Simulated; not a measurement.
# Two runs on ScAs

The cell was built from the rocksalt type and relaxed in the same program; it needn't be a known or the stable phase. The listed cell was then made from it by scaling, straining or moving an atom.

First run: DFT, PBE, all-electron PAW with datasets made for the crystal, scalar-relativistic.

Command: `dft run input.yaml --threads 1 --pin off --max-ram 2048MiB --backend cpu --events-out ev --progress --plain --runs-dir out` The run took 26 s on 1 thread of Arm Neoverse V2, on a shared host.

```yaml
crystal:
  lattice:
    - [-0.0548410777, 2.7146333447, 2.7146333447]
    - [2.7146333447, -0.0548410777, 2.7146333447]
    - [2.7146333447, 2.7146333447, -0.0548410777]
  atoms:
    - { symbol: Sc, position: [0.0, 0.0, 0.0] }
    - { symbol: As, position: [0.5, 0.5, 0.5] }
kpoints:
  mp_grid: { grid: [13, 13, 13] }
scf:
  occupations: { method: fermi_dirac, width: 0.03 }
hamiltonian:
  xc: pbe
  pseudopotentials: { kind: all_electron, datasets: crystal }
output:
  forces: true
  stress: true
  eigenvalues: true
  efg: { contact_densities: true }
```

Result: converged; pressure -0.02 GPa; no gap on the k mesh; 9 SCF iterations.

The input is then changed:

```diff
@@ -7,8 +7,10 @@
     - { symbol: Sc, position: [0.0, 0.0, 0.0] }
     - { symbol: As, position: [0.5, 0.5, 0.5] }
+  symmetry: { detect: false }
 kpoints:
-  mp_grid: { grid: [13, 13, 13] }
+  mp_grid: { grid: [10, 10, 10] }
 scf:
   occupations: { method: fermi_dirac, width: 0.03 }
+  algorithm: direct_min
 hamiltonian:
   xc: pbe
```

Problem. What does the second run give?

Solution. It was refused before any iteration. The program says:
```
Error: hamiltonian.pseudopotentials.datasets: crystal, beside a feature not held to (scf.algorithm: direct_min / scf.convergence.dm_fallback; scf.algorithm: direct_min) — the datasets of this kind: all_electron run are made for its crystal, and no such run has been held to what stands beside, or a reason given rules it out; change each as told or leave it out, or set another kind (and leave the keys of all_electron out)
```
